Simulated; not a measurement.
ThAs2: energy above given cell and pressure against volume ratio

All results are calculated. Plane-wave density functional theory, PAW datasets, Gaussian smearing 0.05 eV: equation of state, the given cell scaled in volume with shape and atoms relaxed at each volume.

The cell before it is scaled or strained (space group P4/nmm, No. 129):
```
cell vectors (Å)
   4.1277     0.0000     0.0000
   0.0000     4.1277     0.0000
   0.0000     0.0000     8.5272
atoms (fractions of the cell vectors)
Th  0.50000  0.00000  0.28090
Th  0.00000  0.50000  0.71910
As  0.50000  0.00000  0.63940
As  0.00000  0.50000  0.36060
As  0.00000  0.00000  0.00000
As  0.50000  0.50000  0.00000
```

Settings of every row: paw set soft_2; functional PBE; spin treatment none; moment partition spheres; spin axis none; wave cutoff 420 eV; k mesh 8x8x4; symmetry use detected.

Atom hubbard u: 0 on all atoms.

```
row  volume ratio  V (Å³/atom)  energy above given cell (meV per atom)  pressure (GPa)
  1         0.945       22.883                                   22.52           5.703
  2          0.96       23.246                                   11.56            3.98
  3          0.98        23.73                                    2.76           1.881
  4             1       24.214                                       0               0
  5          1.02       24.699                                    2.66          -1.706
  6          1.04       25.183                                   10.19          -3.238
  7          1.07       25.909                                   29.56          -5.263
  8           1.1       26.636                                       ?               ?
```

Question: what energy above given cell and pressure should row 8 give?

Worked fit of energy above given cell. Take u = (V_r/V)^(2/3) − 1 with V_r = 24.214 Å³ an atom, which is twice the finite (Eulerian) strain; such expansions in the strain, on which the Birch-Murnaghan equation of state is built, carry the rest volume and the bulk modulus. The shown rows have u = 0.03841, 0.02757, 0.01355, 0, -0.01313, -0.02582, -0.0441. Least squares give energy above given cell = −0.002 − 2.89 × u + 15245.2 × u² + 2502 × u³ meV per atom; a parabola predicts inner rows, each left out in turn, worse (root mean square 0.049 against 0.0048 meV per atom). All shown rows lie on it to the printed digit. Its lowest point lies at u = 0.0001, or V = 24.21 Å³ an atom, and the curvature there gives the bulk modulus with shape and atoms relaxed, B = (4/9)(1 + u)² E″(u)/V = 89.7 GPa. The withheld row has u = -0.06158, so the fit gives −0.002 − 2.89 × (-0.06158) + 15245.2 × (-0.06158)² + 2502 × (-0.06158)³ = 57.40 meV per atom.

The calculation gave 57.42 meV per atom. The fit lies 0.02 meV per atom (0.035 % of the column's range) below it; its largest miss of a shown row is 0.00 meV per atom. This row lies beyond the range of the fit.

Worked fit of pressure. Take u = (V_r/V)^(2/3) − 1 with V_r = 24.214 Å³ an atom, which is twice the finite (Eulerian) strain; such expansions in the strain, on which the Birch-Murnaghan equation of state is built, carry the rest volume and the bulk modulus. The shown rows have u = 0.03841, 0.02757, 0.01355, 0, -0.01313, -0.02582, -0.0441. Least squares give pressure = −0.0025 + 134.273 × u + 356.85 × u² + 386.4 × u³ GPa; a parabola predicts inner rows, each left out in turn, worse (root mean square 0.0079 against 0.0029 GPa). The rows lie off it by 0.000, 0.001, -0.002, 0.003, -0.001, 0.000, 0.000. The pressure vanishes at u = 0.0000, or V = 24.21 Å³ an atom, and there the bulk modulus with shape and atoms relaxed is B = −V dP/dV = (2/3)(1 + u) dP/du = 89.5 GPa. The withheld row has u = -0.06158, so the fit gives −0.0025 + 134.273 × (-0.06158) + 356.85 × (-0.06158)² + 386.4 × (-0.06158)³ = -7.008 GPa.

The calculation gave -6.998 GPa. The fit lies 0.010 GPa (0.079 % of the column's range) below it; its largest miss of a shown row is 0.003 GPa. This row lies beyond the range of the fit.

Wall times with 6 atoms in the input, where recorded: PBE fixed-volume relaxation (7 runs), 17 to 19 s each; PBE single point, 26 s. They ran on 4 threads of Intel Xeon Platinum 8488C (Sapphire Rapids). Launch command: `dft run input.yaml --threads 4 --pin off --max-ram 8192MiB --backend cpu --events-out ev --progress --plain --runs-dir out`. The times give a sense of scale, and aren't a controlled comparison. The hosts were shared, so the times are rough. The program was a development build.
